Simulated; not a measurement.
# Kick test of a cell of LiBr

The structure comes from a generated guess, relaxed at this level; another structure or a mixture of phases may lie lower.

Theory: DFT PBE, scalar-relativistic, plane waves, PAW. Settings: cutoff 420 eV, Γ-centred mesh 4×6×4 on the computed 8-atom cell, Gaussian smearing of 0.02 eV; no spin polarisation.

The cell below (8 atoms, space group Pnma (No. 62)) is relaxed within its symmetry.

```cif
data_structure
_symmetry_space_group_name_H-M 'P 1'
_symmetry_Int_Tables_number 1
_cell_length_a 6.9468
_cell_length_b 4.3126
_cell_length_c 7.2960
_cell_angle_alpha 90.000
_cell_angle_beta 90.000
_cell_angle_gamma 90.000
_cell_volume 218.58
loop_
_atom_site_label
_atom_site_type_symbol
_atom_site_fract_x
_atom_site_fract_y
_atom_site_fract_z
_atom_site_occupancy
Li1 Li 0.15462 0.25000 0.59537 1
Li2 Li 0.34538 0.75000 0.09537 1
Li3 Li 0.65462 0.25000 0.90463 1
Li4 Li 0.84538 0.75000 0.40463 1
Br1 Br 0.78154 0.25000 0.58052 1
Br2 Br 0.71846 0.75000 0.08052 1
Br3 Br 0.28154 0.25000 0.91948 1
Br4 Br 0.21846 0.75000 0.41948 1
```

For the test it was strained at random (σ = 1.5 % a component), the atoms were moved at random (σ = 0.10 Å), and all was relaxed again on a coarse 4×2×2 mesh (in the run’s order of axes) with 0.10 eV smearing, with no symmetry imposed.

Question: Does it come back?

Answer: It returns, within 1 meV/atom of the unmoved cell on that mesh and with the same symmetry when read at 0.1 Å (P2_1 at 0.01 Å, so small strains and shifts remain). So it is stable against the distortions that fit this cell and that this random move excites. Modes that don't fit the cell aren't tested.

Wall times with 8 atoms in the input, where recorded: PBE single point, 5 s; PBE cell relaxation (2 runs), 23 s to 1.9 min each. They ran on one thread of Arm Neoverse V1. Launch command: `dft run input.yaml --threads 1 --pin off --max-ram 2560MiB --backend cpu --events-out ev --progress --plain --runs-dir out`. This isn't a like-for-like benchmark. The hosts were shared, so the times are rough. The program was a development build.
